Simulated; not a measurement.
Two free-standing sheets computed with a PAW code: MoGe2As4 (MoSi2N4-type monolayer, relaxed with r2SCAN, a = 3.662 Å); WGe2P4 (MoSi2N4-type monolayer, relaxed with r2SCAN, a = 3.530 Å). Levels count from the vacuum; they are Kohn-Sham or hybrid levels of free sheets, without interface dipoles, strain from stacking or quasiparticle shifts. All cells are spin-unpolarised, without nuclear motion, and some may be hypothetical.

```tsv
level	MoGe2As4 valence top (eV)	MoGe2As4 conduction bottom (eV)	WGe2P4 valence top (eV)	WGe2P4 conduction bottom (eV)
PBE	-4.96	-4.48	-5.32	-4.85
r2SCAN	-5.17	-4.62	-5.46	-4.94
HSE06	-5.32	-4.56	-5.59	-4.86
PBE0	-5.61	-4.28	-5.88	-4.59
```

**Question.** Work out the band offsets of the pair with HSE06.

**Answer.** Valence offset: -5.32 − (-5.59) = 0.27 eV, with MoGe2As4 on top. Conduction offset: |-4.56 − (-4.86)| = 0.30 eV, with WGe2P4 lower.

**Question.** Which type of alignment is that, and where do carriers collect?

**Answer.** Type II: holes collect in MoGe2As4 and electrons in WGe2P4, across an interlayer gap of -4.86 − (-5.32) = 0.46 eV. All levels in the table give this type.

**Question.** What is the lattice mismatch?

**Answer.** (3.530 − 3.662)/3.662 = -3.6 %, so a stack forms a moiré pattern or strains both layers.

**Question.** Do the edges of WGe2P4 straddle the water redox levels at pH 0, −4.44 and −5.67 eV?

**Answer.** The conduction bottom, -4.86 eV, lies 0.42 eV below H⁺/H₂, and the valence top, -5.59 eV, 0.08 eV above O₂/H₂O: no.

No spin-orbit coupling is included; it can move band edges with weight on the heavy atoms by tenths of an eV.

Where an edge lies off the special points, it is a point of the mesh or the k point where a search put PBE's edge or least direct gap, reused for the other functionals, whose own edges may lie a little apart; PBE's own value is read along its path and can be a few hundredths of an eV high.

The meshes of the hybrids are coarse, so their gaps aren't converged to the digits shown.

For some runs the program warns that the potential is rough where the density is thin, which bears on empty states near the vacuum.

Wall-clock times with 7 atoms in the input: PBE band structure (2 runs), 11 to 14 s each; r2SCAN single point (2 runs), 14 to 22 s each; PBE relaxation (2 runs), 36 to 56 s each; r2SCAN relaxation (2 runs), 48 to 67 s each; PBE0 single point (2 runs), 9.7 to 11 min each; HSE06 single point (2 runs), 10 to 11 min each. They ran on 4 threads of AMD EPYC 7R43 (Zen 3) or AMD EPYC 9R45 (Zen 5). Launch command: `dft run input.yaml --threads 4 --pin off --max-ram 5529MiB --backend cpu --events-out ev --progress --plain --runs-dir out`. The times give a sense of scale, and aren't a controlled comparison. The hosts were shared with other jobs. The program was a development build.
